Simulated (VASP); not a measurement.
Runs of VASP 6.6.1 on W2N. The cell holds a slab with vacuum, 3 atoms: a = 2.763 Å, b = 2.763 Å, c = 30.000 Å, α = 90.00°, β = 90.00°, γ = 120.00°. The cell was built by a generator and needn't be a form met in nature.

```tsv
cell	k mesh	mesh quality	gap on the mesh (eV)	largest force (eV/Å)
P-3m1, 66.12 Å³/atom	15 × 15 × 1	not flagged	none	0.09
P-3m1, 66.12 Å³/atom	18 × 18 × 1	not flagged	none	0.08
P-3m1, 66.16 Å³/atom	18 × 18 × 1	not flagged	none	(a)
P-3m1, 82.08 Å³/atom	6 × 6 × 1	coarse	none	0.26
```

Alike in all rows: task single point; level PBE+D3(BJ); potentials or basis VASP PAW PBE potentials, release 64 (W_sv, N); no spin polarisation; cutoff (eV) 520; smearing gaussian 0.1 eV.

Problem. Estimate the missing entries.

Solution. (a) 0.10.

Caveats: some runs use coarse meshes.

A k mesh can miss the band edges, and the runs leave out spin-orbit coupling on W.

A gap of «none» marks a metal or a gap under the smearing width.

Time and hardware: 4 timed runs behind this (PBE+D3(BJ) single point; inputs of 3 atoms) took 58 s to 4.9 min of wall time each, on one MPI rank of Intel Xeon Platinum 8259CL (Skylake/Cascade Lake). Launch command: `mpirun -np 1 vasp_std > vasp.out`. The hosts were shared, so the times are rough.
